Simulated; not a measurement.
# ThMn₂Si₂, a known structure type with other elements, at an estimated volume

```xyz
5
Lattice="0.0000 3.9965 0.0000 3.9965 0.0000 0.0000 1.9983 1.9983 -5.3287" Properties=species:S:1:pos:R:3 pbc="T T T"
Th    0.0000    0.0000    0.0000
Si    1.9983    1.9983   -1.3641
Si    3.9965    3.9965   -3.9646
Mn    1.9983    3.9965   -2.6644
Mn    3.9965    1.9983   -2.6644
```

Single point with r2SCAN, no spin polarisation. Cutoff 500 eV, PAW datasets, 9×9×9 Γ-centred k mesh, fermi-dirac filling (width 0.1 eV).

(1) Which atom feels the largest force, and which way?

(2) Metal or insulator?

(3) What is the formation energy?

(4) How is the charge shared?

(5) Is the cell too large or too small?

Origin: a known structure type with other elements, at an estimated volume, so it need not be a known compound. Caveats: no spin polarisation, so a magnetic state may lie lower.

Answers

(1) The largest is on Si2 (and as large on other atoms): 0.93 eV/Å, components (0.00, 0.00, -0.93). It makes 57° with the line to a nearest neighbour, Mn4 at 2.38 Å.

(2) It is a metal, with about 7.6 states/eV a cell as the mean within 0.25 eV of the Fermi level, mostly Mn d (83 %).

(3) -0.32 eV an atom against the elements' usual phases (free molecules for gases, crystals otherwise, with no correction for O₂ or N₂), so it is bound against them; other compounds may still compete. Relaxing would lower it.

(4) Bader charges in e: Th +1.75, Mn +0.02, Si -0.90. In the mean Th gives up most and Si takes most.

(5) The pressure is -8.9 GPa (compression positive), so with the atoms held at these fractions the cell would first shrink; the forces are large, so a full relaxation may end otherwise. The principal stresses -13.5, -6.6, -6.6 GPa differ, so its shape would change too.

Run time: the run behind this (5 atoms in its input) took 92 s of wall time on one thread (processor not recorded). The program was a development build.
